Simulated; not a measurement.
# MgCl2: the cell at several levels of theory

An exercise on one series of results from a longer session: the logs are not shown, and one member is left open.

The runs shown are made with an electronic-structure code. PAW datasets, plane waves, zero pressure. Spin-unpolarised throughout. Whether this structure exists isn't addressed.

## The system as given

The sheet's in-plane cell has a = 3.439 Å, b = 3.439 Å (γ = 120.0°), and its outermost atoms lie 2.79 Å apart along the normal. Near Mg stand 6 Cl at 2.43 Å; near Cl stand 3 Mg at 2.43 Å.

Coordinates:

```cif
data_structure
_symmetry_space_group_name_H-M 'P 1'
_symmetry_Int_Tables_number 1
_cell_length_a 3.4392
_cell_length_b 3.4392
_cell_length_c 18.0000
_cell_angle_alpha 90.000
_cell_angle_beta 90.000
_cell_angle_gamma 120.000
_cell_volume 184.38
loop_
_atom_site_label
_atom_site_type_symbol
_atom_site_fract_x
_atom_site_fract_y
_atom_site_fract_z
_atom_site_occupancy
Mg1 Mg 0.00000 0.00000 0.50000 1
Cl1 Cl 0.33333 0.66667 0.57764 1
Cl2 Cl 0.66667 0.33333 0.42236 1
```
The sheet repeats along a and b alone.

Set-up of the first run:

Input file input.yaml:

```yaml
crystal:
  lattice:
    - [3.4391619, 0.0, 0.0]
    - [-1.71958095, 2.9784015731, 0.0]
    - [0.0, 0.0, 18.0]
  atoms:
    - { symbol: Mg, position: [0.0, 0.0, 0.5] }
    - { symbol: Cl, position: [0.3333333333, 0.6666666667, 0.5776367925] }
    - { symbol: Cl, position: [0.6666666667, 0.3333333333, 0.4223632075] }
  periodic: [true, true, false]
kpoints:
  mp_grid: { grid: [12, 12, 1] }
hamiltonian:
  xc: pbe
scf:
  occupations: { method: fermi_dirac, width: 0.02 }
relax:
  f_tol: 0.005
  cell: {}
```

Among the steps run: Relaxation with PBE; Relaxing with r2SCAN; Relaxation with PBEsol; Relaxing with LDA; HSE06: cell and atoms.

One of the session's tables, all rows but one given; the rest of the session is left out.

It belongs to the step «The cells side by side». 

```
 level  a (Å)  area (Å²/atom)
   PBE  3.673           3.895
r2SCAN  3.640           3.824
PBEsol      ?               ?
   LDA  3.559           3.657
 HSE06  3.647           3.840
```

Estimate the missing values for PBEsol.

The run gave: a (Å): 3.619; area (Å²/atom): 3.780. In the column «a (Å)» it lies between LDA (3.559) and r2SCAN (3.640).

LDA gives the smallest cell and PBE the largest; they differ by 6.5 % in area, a mean of 3.2 % in length. The meshes differ: PBE 12×12×1, r2SCAN 12×12×1, PBEsol 12×12×1, LDA 12×12×1, HSE06 6×6×1.

Limits of these values: Warnings in the runs' records: band table not solved further, slab cell height set.

Wall time of the runs with 3 atoms in the input: PBEsol relaxation, 4.4 s; LDA relaxation, 5.3 s; PBE relaxation, 5.7 s; r2SCAN relaxation, 11 s; HSE06 relaxation, 65 s. They ran on one NVIDIA H100 GPU, with 2 threads of AMD EPYC 7R13 (Zen 3). The times give a sense of scale, and aren't a controlled comparison. The hosts were shared, so the times are rough. The program was a development build.
